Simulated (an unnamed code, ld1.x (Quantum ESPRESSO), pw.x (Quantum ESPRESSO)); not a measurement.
**Equation-of-state test of one TM potential (gold)**

- Element: Au (Z = 79)
- Generator: ld1.x (Quantum ESPRESSO) 7.5
- Type: norm-conserving Troullier–Martins (Kleinman–Bylander form)
- Functional: PBEsol
- Relativity: scalar-relativistic
- Frozen core: [Xe] 4f14
- Valence charge: 11
- Reference configuration: 5d10 6s0 6p1
- Partial waves: 6p (bound): rc 3.45 bohr; 5d (bound): rc 2.40 bohr; 6s (bound, empty): rc 1.65 bohr
- Local potential: the s channel
- Core correction: a·sin(br)/r model core, default radius (core density twice the valence density)

Crystal test: bcc Au in pw.x 7.5, no spin, 14³ k-points, Fermi–Dirac smearing 0.01 Ry, cutoffs 70/280 Ry. The reference is all-electron LAPW (unnamed code) with the same functional, mesh and smearing; V0 and B0 come from Birch–Murnaghan fits to the pressures at five volumes. Errors are pseudo minus all-electron; Δ is the rms difference of the E(V) curves that follow from these fits, minima aligned, over ±6 % about the mean V0. Mesh and smearing are coarse, so the numbers serve the comparison and aren't converged zero-temperature values; the lattice is a test structure that the element need not adopt.

All-electron: a0 = 3.242 Å (V0 = 17.04 Å³/atom), B0 = 172.0 GPa.

Q: How far does the potential miss the all-electron equation of state?

A: mean pressure error (GPa): +3.43; a0 (Å): 3.263; a0 error (%): +0.63; B0 error (%): -1.8; Δ (meV/atom): 12.2. The largest radius (3.45 bohr) exceeds half the bond length (2.65 bohr), so the spheres overlap, which is one possible source of error among others. This is a poor potential for the solid. The logarithmic derivative shows an extra or strongly shifted pseudo pole above the reference energy (s near 1.30 Ry).

```
V (Å³/atom)  P all-electron (GPa)  P pseudo (GPa)
     16.197                 10.12           14.47
     16.623                  4.57            8.41
     17.049                 -0.10            3.25
     17.475                 -4.04           -1.07
     17.901                 -7.35           -4.70
```

Q: At the middle volume, how do free energy and pressure move when the wave cutoff is lowered (ecutrho kept at four times it)?

A:

```csv
cutoff (Ry),shift of F (meV/atom),shift of P (GPa)
32,+523.1,-37.44
42,+22.3,+0.52
56,+9.1,-0.02
```

The run at the middle volume (104 k-points, 7 iterations) took about 16 s on one core of a shared host (Neoverse-V1, 32 threads, 247 GiB, load 10).
